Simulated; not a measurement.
All numbers below come from an electronic-structure code, DFT PBE, scalar-relativistic, plane waves, PAW. Settings: cutoff 420 eV, Γ-centred meshes spaced at most about 0.3 Å⁻¹, and about 0.25 Å⁻¹ or finer for metals (2π included), Gaussian smearing. No spin polarisation.

Each guess is relaxed in cell and atoms at zero pressure, on a coarse mesh first where it starts far from rest and then on a converged one. The steps can't lower the symmetry of the start, but it can rise. Energies are static (0 K, no zero-point motion).

Two unrelaxed guesses for La3Y2F:

Guess 1.

```
CELL_PARAMETERS angstrom
3.73798 0.00000 0.00000
0.00000 3.73798 0.00000
0.00000 0.00000 12.49536
ATOMIC_POSITIONS crystal
La 0.00000 0.00000 0.00000
La 0.00000 0.00000 0.71455
La 0.00000 0.00000 0.28545
Y 0.50000 0.50000 0.84736
Y 0.50000 0.50000 0.15264
F 0.50000 0.50000 0.50000
```

Guess 2.

```
CELL_PARAMETERS angstrom
6.61277 0.00000 0.00000
-3.30639 5.72683 0.00000
0.00000 0.00000 3.88115
ATOMIC_POSITIONS crystal
La 0.00000 0.50000 0.00000
La 0.50000 0.50000 0.00000
La 0.50000 0.00000 0.00000
Y 0.66667 0.33333 0.50000
Y 0.33333 0.66667 0.50000
F 0.00000 0.00000 0.50000
```

Problem. Where do they end, and which end is lower?

Solution. Guess 1 ends lower, by 0.94 eV/atom. Guess 1: P4/mmm at 29.1 Å³/atom → P4/mmm at 30.1 Å³/atom; Guess 2: P6/mmm at 24.5 Å³/atom → P6/mmm at 37.5 Å³/atom. Counting La or Y atoms around F (for each partner element, those within 1.25 times its shortest distance or 1.15 times the sum of covalent radii, where it is the nearest in units of that sum or under 1.3; the shortest distance is added where it is long for a bond), the end of guess 1 has F 8 and the end of guess 2 has F 6 from 3.8 Å. End of guess 1. Conventional cell: a = 3.518 Å, c = 14.599 Å. Around La on a site of symmetry 4/mmm lie 4 La at 3.52 Å and 8 Y at 3.71 Å; Y has 4 Y at 3.52 Å and 8 La at 3.70–3.71 Å; F is surrounded by 8 La at 3.08 Å and 4 F at 3.52 Å; 1 more site not described. End of guess 2. Conventional cell: a = 6.556 Å, c = 6.041 Å. La has 4 La at 3.28 Å and 4 Y at 3.56 Å; around Y lie 6 La at 3.56 Å, 3 Y at 3.79 Å and 3 F at 3.79 Å; F has 6 Y at 3.79 Å (long contacts).

Ends held by symmetry can be saddle points.
